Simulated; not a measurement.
## Relaxing titanium (A15)

These are results of an electronic-structure code, DFT, LDA (PW92), plane waves (420 eV) with PAW, scalar-relativistic, not measurements. (PAW data from PBE, frozen cores regenerated.)

k-point mesh 5×5×5, Fermi-Dirac smearing 0.1 eV, no spin polarisation. Cell and atoms relax.

Starting structure:

```yaml
crystal:
  lattice:
    - [5.2080934678, 0.0, 0.0]
    - [0.0, 5.2080934678, 0.0]
    - [0.0, 0.0, 5.2080934678]
  atoms:
    - { symbol: Ti, position: [0.0, 0.0, 0.0] }
    - { symbol: Ti, position: [0.5, 0.5, 0.5] }
    - { symbol: Ti, position: [0.25, 0.0, 0.5] }
    - { symbol: Ti, position: [0.75, 0.0, 0.5] }
    - { symbol: Ti, position: [0.5, 0.25, 0.0] }
    - { symbol: Ti, position: [0.5, 0.75, 0.0] }
    - { symbol: Ti, position: [0.0, 0.5, 0.25] }
    - { symbol: Ti, position: [0.0, 0.5, 0.75] }
hamiltonian:
  xc: lda
  pseudopotentials:
    kind: paw
    paw:
      Ti: "pseudopotentials/Ti.paw"
basis:
  ecutwfc: 420
  fft_grid_basis: typed
kpoints:
  mp_grid: { grid: [5, 5, 5], shift: [0, 0, 0] }
magnetization:
  spin_polarized: false
scf:
  occupations: { method: fermi_dirac, width: 0.1 }
relax:
  max_steps: 60
  f_tol: 0.01
  cell: {}
```

Q: The pressure at the start is -9.3 GPa. By how much does the volume change?

A: From 17.66 to 16.04 Å³ per atom, -9.2 %. The final cell has a = 5.044 Å.

Q: How much energy does the relaxation gain?

A: 50.5 meV per atom.

Path of the relaxation (the plane waves are chosen anew near the end, which can shift the energy a little):

| step | E − E(final) (meV/atom) | V (Å³/atom) | P (GPa) | max force (eV/Å) |
| --- | --- | --- | --- | --- |
| 0 | 50.50 | 17.658 | -9.29 | 0.000 |
| 1 | 16.21 | 15.200 | 6.60 | 0.000 |
| 2 | 0.02 | 16.133 | -0.67 | 0.000 |
| 3 | -0.20 | 16.037 | 0.00 | 0.000 |
| 4 | 0.00 | 16.037 | -0.03 | 0.000 |

The run behind this (8 atoms in its input) took 20 s of wall time on 2 threads (processor not recorded). The program was a development build.
